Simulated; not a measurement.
Method: DFT PBE, scalar-relativistic, plane waves, PAW. All cells share a 420 eV cutoff and Γ-centred k meshes spaced at most about 0.3 Å⁻¹ (about 0.25 or finer for metals, 2π included). No spin polarisation.

These are static total energies at zero pressure.

Two forms of As₃Se₂ were relaxed alike.

A. Space group R-3m (No. 166), trigonal, a = 3.731 Å, c = 28.426 Å. Around As on a site of symmetry 3m lie 3 As at 2.54 Å; As on a site of symmetry -3m is surrounded by 6 Se at 2.68 Å; around Se lie 3 As at 2.68 Å.

B. Space group C2/m (No. 12), monoclinic, a = 6.088 Å, b = 4.878 Å, c = 7.897 Å, β = 90.1°. As on a site of symmetry m has 3 Se at 2.67–2.71 Å, 1 As at 2.75 Å, 2 As at 2.93 Å and 1 As at 3.24 Å; around As on a site of symmetry 2/m lie 2 As at 2.75 Å, 2 Se at 2.81 Å and 4 As at 2.93 Å; around Se lie 4 As at 2.67–2.81 Å.

Question: Which form is favoured at zero pressure, and by what margin per atom?

Answer: A is lower, by 231 meV/atom. A has space group R-3m (No. 166), 22.8 Å³/atom and no gap on its mesh; B has space group C2/m (No. 12), 23.4 Å³/atom and no gap. Counting Se atoms around As (those within 1.25 times the shortest such distance or 1.15 times the sum of covalent radii; the shortest distance is added where it is long for a bond; a slash parts the counts of unlike sites), A has As 3 from 3.3 Å/6 and B has As 2/3. A holds As–As nets (shortest 2.54 Å); in B the shortest As–As distance is 2.75 Å, near bonding range too. Both come from invented guesses. The lowest form computed isn't among them: it has space group C2/m (No. 12), 37.0 Å³/atom and lies 30 meV/atom below the best shown.

No dispersion correction is applied, so the spacing and binding between layers, chains or molecules are poorly described (C2/m), and this can change margins and order among such cells. In R-3m, C2/m an odd number of electrons in the primitive cell allows no gap without spin; a larger cell or a magnetic state could open one. Cells relaxed within their symmetry can be saddle points. Some types were kept out of the candidates beforehand, so the set may lack a known form.
